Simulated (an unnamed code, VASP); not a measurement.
**Fe: VASP beside the unnamed code**

```
Fe
1.0
     0.00000    2.37809    2.37809
     2.37809    0.00000    2.37809
     2.37809    2.37809    0.00000
Fe
2
Direct
  0.12500 0.12500 0.12500
  0.87500 0.87500 0.87500
```

Alike in both runs: task single point; functional LDA; k mesh 13 × 13 × 13; occupations fermi-dirac, width 0.1 eV; no spin polarisation.

|  | VASP | unnamed code |
| --- | --- | --- |
| version | VASP 6.6.1 | unnamed code |
| potentials or method | VASP PAW LDA potentials, release 64 (Fe) | plane waves (420 eV) with PAW, scalar-relativistic |
| plane-wave cutoff (eV) | 520 | 420 |
| valence electrons in the cell | 16 | 32 |

VASP gave:

```
pressure (GPa) : -2.1
```

Problem. What did the unnamed code give for the same quantities?

Solution. Pressure (GPa): 0.0.

The two sets of potentials don't hold the same shells in valence. The unnamed code warned: «pseudo_functional_mismatch».

Caveats: the run has no spin polarisation. Spin polarisation is off, so any magnetic state and its effect on volume and gap are missing.

How long it took:

- unnamed code: 1.2 s of wall time on 2 threads of an Arm Neoverse V1.

Each run was timed once on a shared host, so it is rough. A time includes anything else that the run computed. The unnamed code was a development build. These times show the scale of the cost.
